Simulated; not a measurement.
Level of theory: DFT PBE, scalar-relativistic, plane waves, PAW. Settings: cutoff 420 eV, Γ-centred meshes spaced at most about 0.3 Å⁻¹, and about 0.25 Å⁻¹ or finer for metals (2π included), Gaussian smearing. Spin is collinear.

Each guess is relaxed in cell and atoms at zero pressure, on a coarse mesh first where it starts far from rest and then on a converged one. The steps can't lower the symmetry of the start, but it can rise. Energies are static (0 K, no zero-point motion).

Two unrelaxed guesses for NaEuC4:

Guess 1. (collinear spin from parallel moments)

```xyz
6
Lattice="3.6631 0.0000 0.0000 0.0000 3.6631 0.0000 0.0000 0.0000 6.1693" Properties=species:S:1:pos:R:3 pbc="T T T"
Na    1.8315    1.8315    3.0847
Eu    0.0000    0.0000    0.0000
C     0.0000    0.0000    3.7253
C     1.8315    1.8315    0.6490
C     1.8315    1.8315    5.5203
C     0.0000    0.0000    2.4440
```

Guess 2. (collinear spin from parallel moments)

```xyz
6
Lattice="-2.9129 2.9129 2.9084 2.9129 -2.9129 2.9084 2.9129 2.9129 -2.9084" Properties=species:S:1:pos:R:3 pbc="T T T"
Na    0.0000    0.0000    0.0000
Eu    0.0000    0.0000    2.9084
C     3.5555    0.0000    0.0000
C     2.2702    0.0000    0.0000
C     0.0000    3.5555    0.0000
C     0.0000    2.2702    0.0000
```

Task: Do they relax into the same structure? If not, which is lower?

Result: No. Guess 1 ends lower, by 0.44 eV/atom. Guess 1: P4/mmm at 13.8 Å³/atom → P4/mmm at 16.5 Å³/atom; Guess 2: I4/mmm at 16.5 Å³/atom → I4/mmm at 28.1 Å³/atom. Counting C atoms around Eu and Na (those within 1.25 times the shortest such distance or 1.15 times the sum of covalent radii; a plus sign parts nearer from farther groups), the end of guess 1 has Na 2+8, Eu 2+8 and the end of guess 2 has Na 4, Eu 8. The end of guess 1 and the end of guess 2 both hold C–C pairs. End of guess 1. Conventional cell: a = 3.958 Å, c = 6.313 Å. Na has 2 C at 2.52 Å and 8 C at 2.87 Å; around Eu lie 2 C at 2.53 Å and 8 C at 2.87 Å; around C on its first site lie 1 C at 1.26 Å, 1 Eu at 2.53 Å and 4 Na at 2.87 Å; 1 more site not described. End of guess 2. Conventional cell: a = 5.812 Å, c = 9.989 Å. Around Na lie 4 C at 2.28 Å; Eu is surrounded by 8 C at 2.97 Å; around C lie 1 C at 1.26 Å, 1 Na at 2.28 Å and 2 Eu at 2.97 Å.

Ends held by symmetry can be saddle points. Even the lowest of the cells shown lies +0.53 eV/atom against the elements. No dispersion correction is applied, so the spacing and binding between layers, chains or molecules are poorly described (I4/mmm), and this can change margins and order among such cells. The 4f shell of Eu is treated without a Hubbard U, which places its levels poorly. Another magnetic order may lie lower. Some types were kept out of the candidates beforehand, so the set may lack a known form.
